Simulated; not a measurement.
Squeezing GaN (wurtzite type)

```yaml
crystal:
  lattice:
    - [3.21819, 0.00000, 0.00000]
    - [-1.60909, 2.78703, 0.00000]
    - [0.00000, 0.00000, 5.24286]
  atoms:
    - { symbol: Ga, position: [0.33333, 0.66667, 0.99965] }
    - { symbol: Ga, position: [0.66667, 0.33333, 0.49965] }
    - { symbol: N, position: [0.33333, 0.66667, 0.37635] }
    - { symbol: N, position: [0.66667, 0.33333, 0.87635] }
```

The cell comes from a relaxation on PAW files under the same functional, begun from a prototype that needn't be the stable phase.

Its volume is scaled, and at each volume shape and atoms are relaxed on PAW files; all methods then take that cell.

Computed with an electronic-structure code; functional PBE, scalar-relativistic. Settings: a Γ-centred 13×13×7 k mesh, Fermi–Dirac smearing of 0.1 eV, no spin polarisation. Methods: LAPW: all electrons, basis error target 1 meV/atom; PAW: frozen-core files, cutoff 420 eV; crystal datasets: all electrons, by PAW datasets that the program makes for each cell; norm-conserving: pseudopotentials, cutoff 1240 eV; PAW (core large): files with a larger core, cutoff 420 eV.

Energies are extrapolated to zero smearing and count from the unscaled cell; pressure is positive in compression; gaps take the mesh and a band path. No temperature or zero-point motion is included.

```json
{"V/V0": "1.00", "V (Å³/atom)": "11.76", "P LAPW (GPa)": "-0.05", "ΔE LAPW (eV/atom)": "0.000", "P PAW − LAPW (GPa)": "0.08", "ΔE PAW − LAPW (meV/atom)": "0.0", "gap (eV)": "1.73", "space group": "P6_3mc", "shortest distance (Å)": "1.967"}
{"V/V0": "0.94", "V (Å³/atom)": "11.05", "P LAPW (GPa)": "12.16", "ΔE LAPW (eV/atom)": "0.025", "P PAW − LAPW (GPa)": "0.11", "ΔE PAW − LAPW (meV/atom)": "0.4", "gap (eV)": "–", "space group": "P6_3mc", "shortest distance (Å)": "1.927"}
{"V/V0": "0.88", "V (Å³/atom)": "10.35", "P LAPW (GPa)": "?", "ΔE LAPW (eV/atom)": "?", "P PAW − LAPW (GPa)": "?", "ΔE PAW − LAPW (meV/atom)": "?", "gap (eV)": "?", "space group": "?", "shortest distance (Å)": "?"}
{"V/V0": "0.80", "V (Å³/atom)": "9.40", "P LAPW (GPa)": "62.4", "ΔE LAPW (eV/atom)": "0.375", "P PAW − LAPW (GPa)": "0.21", "ΔE PAW − LAPW (meV/atom)": "2.1", "gap (eV)": "–", "space group": "P6_3mc", "shortest distance (Å)": "1.827"}
{"V/V0": "0.72", "V (Å³/atom)": "8.46", "P LAPW (GPa)": "114.9", "ΔE LAPW (eV/atom)": "0.883", "P PAW − LAPW (GPa)": "0.33", "ΔE PAW − LAPW (meV/atom)": "3.6", "gap (eV)": "–", "space group": "P6_3mc", "shortest distance (Å)": "1.765"}
{"V/V0": "0.64", "V (Å³/atom)": "7.52", "P LAPW (GPa)": "199.0", "ΔE LAPW (eV/atom)": "1.785", "P PAW − LAPW (GPa)": "0.50", "ΔE PAW − LAPW (meV/atom)": "5.9", "gap (eV)": "–", "space group": "P6_3mc", "shortest distance (Å)": "1.689"}
{"V/V0": "0.55", "V (Å³/atom)": "6.47", "P LAPW (GPa)": "347.9", "ΔE LAPW (eV/atom)": "3.556", "P PAW − LAPW (GPa)": "0.50", "ΔE PAW − LAPW (meV/atom)": "7.9", "gap (eV)": "1.93", "space group": "P6_3mc", "shortest distance (Å)": "1.592"}
```

Task: Fit the Vinet equation to the LAPW pressures shown (residuals weighted by 1/(|P| + 0.03·Pmax)), and predict the pressure of the withheld row.

Result: The fit gives V0 = 11.75 Å³/atom, B0 = 175 GPa and B0′ = 4.37. At 10.35 Å³/atom, x = (V/V0)^(1/3) = 0.9584, and P = 3·B0·(1 − x)/x²·exp[1.5·(B0′ − 1)·(1 − x)] = 29.3 GPa. The run itself gave 29.1 GPa (+0.9 % off) and ΔE = 0.114 eV/atom.

Task: From the table, what is the rise of the enthalpy H = E + pV up to the last row, and how stiff is the crystal between the last two rows?

Result: ΔH = 3.556 eV + (347.9 GPa × 6.47 Å³ + 0.05 GPa × 11.76 Å³) × 0.006242 eV/(GPa·Å³) = 17.60 eV/atom, of which pV makes 80 %. The mean bulk modulus there is −ΔP/Δln V = 982 GPa.

Task: At the smallest volume, how far do crystal datasets and norm-conserving and PAW (core large) lie from LAPW in pressure?

Result: crystal datasets: 0.00 GPa; norm-conserving: +2.03 GPa; PAW (core large): +0.50 GPa, on a LAPW pressure of 347.9 GPa.

Task: How do the Löwdin populations by LAPW change from the unscaled cell to the last row?

Result: Ga 3s 1.98 → 1.95, Ga 4s 0.79 → 0.58, Ga 4p 1.45 → 1.58, Ga 3d 9.98 → 9.93, N 2s 1.44 → 1.26, N 2p 4.33 → 4.68 electrons an atom. These are projections on the shells that the free atoms fill; 0.06 e a cell lies outside them at the start and 0.07 e at the end.

Run times: 17 timed runs behind this (inputs of 4 atoms) needed 4.2 to 83 s of wall time each (median 12 s), on one thread of Intel Xeon Platinum 8488C (Sapphire Rapids). Launch command: `dft run input.yaml --threads 1 --pin off --max-ram 3072MiB --backend cpu --events-out ev --progress --plain --runs-dir out`. The hosts were shared, and the program was a development build.
